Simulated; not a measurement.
# LaAs: the cell at several levels of theory

One table from this session's results is given with a row withheld; the runs are named, their logs left out.

Program: an electronic-structure code. PAW datasets, plane waves, zero pressure. Spin-unpolarised throughout; all numbers are computed.

## The structure to begin with

This is the cell as the run starts from it, not yet at rest; its lengths are not the crystal's.

It is cubic, Fm-3m (No. 225); conventional cell a = 6.768 Å, 38.76 Å³ an atom. La has 6 As at 3.38 Å; As has 6 La at 3.38 Å.

Structure file:

```cif
data_structure
_symmetry_space_group_name_H-M 'Fm-3m'
_symmetry_Int_Tables_number 225
_cell_length_a 6.7684
_cell_length_b 6.7684
_cell_length_c 6.7684
_cell_angle_alpha 90.000
_cell_angle_beta 90.000
_cell_angle_gamma 90.000
_cell_volume 310.07
loop_
_atom_site_label
_atom_site_type_symbol
_atom_site_symmetry_multiplicity
_atom_site_Wyckoff_symbol
_atom_site_fract_x
_atom_site_fract_y
_atom_site_fract_z
_atom_site_occupancy
La1 La 4 a 0.00000 0.00000 0.00000 1
As1 As 4 b 0.50000 0.00000 0.00000 1
```

The first run:

File input.yaml:

```yaml
crystal:
  lattice:
    - [0.0, 3.384196, 3.384196]
    - [3.384196, 0.0, 3.384196]
    - [3.384196, 3.384196, 0.0]
  atoms:
    - { symbol: La, position: [0.0, 0.0, 0.0] }
    - { symbol: As, position: [0.5, 0.5, 0.5] }
kpoints:
  mp_grid: { grid: [6, 6, 6] }
hamiltonian:
  xc: pbe
scf:
  occupations: { method: fermi_dirac, width: 0.02 }
relax:
  f_tol: 0.005
  cell: {}
output:
  write_density: true
  write_potential: true
  elf: true
  volumetric_format: npy
```

Command:

```console
> dft run input.yaml --threads 2 --pin off --max-ram 2211MiB --backend cpu --events-out ev --progress --plain --runs-dir out
```

Among the steps run: PBE: cell and atoms; Relaxation with r2SCAN; PBEsol: cell and atoms; Relaxation with LDA; Relaxation with HSE06.

One table of the session follows, with a row left open; its other results are not shown here.

```
 level  a (Å)  volume (Å³/atom)
   PBE  6.197            29.747
r2SCAN  6.204            29.850
PBEsol      ?                 ?
   LDA  6.068            27.928
 HSE06  6.186            29.588
```

Estimate the missing values for PBEsol.

**Answer.** a (Å): 6.114; volume (Å³/atom): 28.567. In the column «a (Å)» it lies between LDA (6.068) and HSE06 (6.186).

In words: From the start to the first minimum the volume moved by -23.2 %. The volume runs from LDA (least) to r2SCAN (most), a spread of 6.9 %, or 2.2 % in length if all axes shared it alike. LDA's volume lies 6.1 % below PBE's. The meshes differ: PBE 6×6×6, r2SCAN 6×6×6, PBEsol 6×6×6, LDA 6×6×6, HSE06 4×4×4.

Limits of these values: Warnings in the runs' records: filled band counts differ across k points.

Wall time of the runs with 2 atoms in the input: LDA relaxation, 5.9 s; PBEsol relaxation, 6.2 s; PBE relaxation, 9.4 s; r2SCAN relaxation, 11 s; HSE06 relaxation, 93 s. They ran on 2 threads of Arm Neoverse N1. This isn't a like-for-like benchmark. The hosts were shared, and the program was a development build.
